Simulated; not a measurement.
# Polymorphs of Lu5F3

All numbers below come from DFT PBE, scalar-relativistic, plane waves, PAW. Settings: cutoff 420 eV, Γ-centred meshes spaced at most about 0.3 Å⁻¹, and about 0.25 Å⁻¹ or finer for metals (2π included), Gaussian smearing. No spin polarisation.

Formation energies are uncorrected and refer to the elements' standard structures at the same level (F₂ as a molecule).

All energies are static (0 K, no zero-point motion). Only the structures computed here compete, so a lower one can exist. The k mesh leaves some 4 meV/atom of noise in the energy of each metallic cell.

Invented guesses were relaxed alike, and ends that match in structure were merged. ΔE counts from the first row. Coordination counts F atoms around Lu (those within 1.25 times the shortest such distance or 1.15 times the sum of covalent radii, 1.27 where that leaves under three; a plus sign parts nearer from farther groups; the shortest distance is added where it exceeds 1.18 times the sum of covalent radii; a slash parts the counts of unlike sites). The ends were matched against large subsets of the Crystallography Open Database and the Materials Project, so a missing match doesn't prove that a structure is unreported.

| # | reached from | type and space group | atoms | Å³/atom | coordination | ΔE (meV/atom) | gap on mesh (eV) | in databases |
| --- | --- | --- | --- | --- | --- | --- | --- | --- |
| 1 | a cell proposed by chemical analogy | R-3m (No. 166) | 8 | 23.9 | Lu 2 from 4.1 Å/3 | 0 | 0.00 | no match |
| 2 | a cell proposed by chemical analogy | I4/mcm (No. 140) | 16 | 22.3 | Lu 2+1/4 | 4 | 0.00 | no match |
| 3 | Ga3Pt5 type (Cmmm) | Cmmm (No. 65) | 8 | 22.4 | Lu 4/4+2 from 3.0 Å/6+8 from 4.4 Å | 37 | 0.00 | no match |

The first two are tied within the noise. The first: Space group R-3m (No. 166), trigonal, a = 3.437 Å, c = 56.135 Å. Around Lu on a site of symmetry 3m lie 3 F at 2.37 Å and 9 Lu at 3.42–3.44 Å; Lu on a second site of symmetry 3m is surrounded by 3 F at 2.57 Å; around Lu on a site of symmetry -3m lie 12 Lu at 3.42–3.44 Å and 2 F at 4.08 Å; around F on a site of symmetry 3m lie 3 Lu at 2.37 Å, 6 F at 3.44 Å and 7 Lu at 4.08–4.17 Å; F on a site of symmetry -3m has 6 Lu at 2.57 Å. Its energy over the elements is −1.43 eV/atom. It lies below the elements, which doesn't yet make it stable against other compounds or structures. An observed structure of this formula, if there is one, may be missing.

```yaml
crystal:
  lattice:
    - [1.71840, 0.99212, 18.71160]
    - [-1.71840, 0.99212, 18.71160]
    - [0.00000, -1.98423, 18.71160]
  atoms:
    - { symbol: Lu, position: [0.38299, 0.38299, 0.38299] }
    - { symbol: Lu, position: [0.61701, 0.61701, 0.61701] }
    - { symbol: Lu, position: [0.19576, 0.19576, 0.19576] }
    - { symbol: Lu, position: [0.80424, 0.80424, 0.80424] }
    - { symbol: Lu, position: [0.00000, 0.00000, 0.00000] }
    - { symbol: F, position: [0.07265, 0.07265, 0.07265] }
    - { symbol: F, position: [0.92735, 0.92735, 0.92735] }
    - { symbol: F, position: [0.50000, 0.50000, 0.50000] }
```

The second: Space group I4/mcm (No. 140), tetragonal, a = 6.318 Å, c = 17.895 Å. Lu on a site of symmetry 4/m is surrounded by 4 F at 2.26 Å; Lu on a site of symmetry m is surrounded by 2 F at 2.76 Å, 1 F at 3.03 Å and 6 Lu at 3.09–3.31 Å; F on a site of symmetry m2m is surrounded by 2 Lu at 2.26 Å and 2 Lu at 3.03 Å; F on a site of symmetry 422 is surrounded by 8 Lu at 2.76 Å. Counting F atoms around Lu, the first has Lu 2 from 4.1 Å/3 and the second has Lu 2+1/4. Cells relaxed within their symmetry can be saddle points.
